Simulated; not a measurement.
A crystal relaxed with r2SCAN has space group Pmm2 (No. 25) and a = 3.576 Å, b = 7.219 Å, c = 5.293 Å.

| atom | site | x | y | z |
| --- | --- | --- | --- | --- |
| Zr | 1c | 0.5000 | 0.0000 | 0.5058 |
| Zr | 2g | 0.0000 | 0.7519 | 0.0009 |
| Xx | 2h | 0.5000 | 0.7469 | 0.3121 |
| Xx | 1a | 0.0000 | 0.0000 | 0.1996 |
| Xx | 1a | 0.0000 | 0.0000 | 0.6975 |
| Xx | 2h | 0.5000 | 0.7545 | 0.8109 |
| Sn | 1d | 0.5000 | 0.5000 | 0.4919 |
| Xx | 1b | 0.0000 | 0.5000 | 0.1771 |
| Xx | 1b | 0.0000 | 0.5000 | 0.6801 |

r2SCAN gives an indirect gap of 3.46 eV, from S–Y (0.23 of the way from S) to Γ; the least direct gap is 3.53 eV at Γ. The HSE06 gap is indirect, 4.44 eV (S–Y (0.23 of the way from S) to Γ), below the direct gap of 4.51 eV at Γ. With PBE the valence top lies at S–Y (0.20 of the way from S) and the conduction bottom at Γ, 2.90 eV higher; the smallest vertical gap, at Γ, is 2.96 eV. Meshes: r2SCAN 8×4×6, HSE06 4×2×4, PBE 8×4×6. r2SCAN's ε∞ is 5.2, 5.1 and 4.6 along x, y and z.

**Question.** Which element is Xx?
A. S
B. Te
C. Se
D. O

**Answer.** D. Xx is O: Zr3SnO8 on the sites of tetragonal HfO2 (relaxed group Pmm2). Zr is surrounded by 8 O at 2.06–2.41 Å; Zr is surrounded by 8 O at 2.04–2.49 Å; O is surrounded by 1 Sn at 2.02 Å and 3 Zr at 2.10–2.43 Å; O is surrounded by 4 Zr at 2.08–2.41 Å; O is surrounded by 4 Zr at 2.06–2.41 Å; O is surrounded by 3 Zr at 2.05–2.40 Å and 1 Sn at 2.50 Å; Sn is surrounded by 8 O at 2.02–2.50 Å; O is surrounded by 2 Zr at 2.04 Å and 2 Sn at 2.44 Å (further sites aren't listed).

Spin-unpolarised throughout. Whether this structure exists isn't addressed.

No spin-orbit coupling is included; it can move band edges with weight on the heavy atoms by tenths of an eV.

Where an edge lies off the special points, it is a point of the mesh or the k point where a search put PBE's edge or least direct gap, reused for the other functionals, whose own edges may lie a little apart.

The meshes of the hybrids are coarse, so their gaps aren't converged to the digits shown.

For a response run the program warns that the ground state's bands aren't all converged, so ε∞ carries an extra error.

Run times: 7 timed runs behind this (inputs of 12 atoms) took 8.4 to 82 s of wall time each (median 69 s), on one NVIDIA H100 GPU, with 2 threads of AMD EPYC 7R13 (Zen 3). Among them: PBE band structure, 8.4 s; r2SCAN single point, 12 s; PBE relaxation, 69 s; HSE06 single point, 72 s; r2SCAN relaxation, 82 s. Each time covers all that its run computed. The hosts were shared, and the program was a development build.
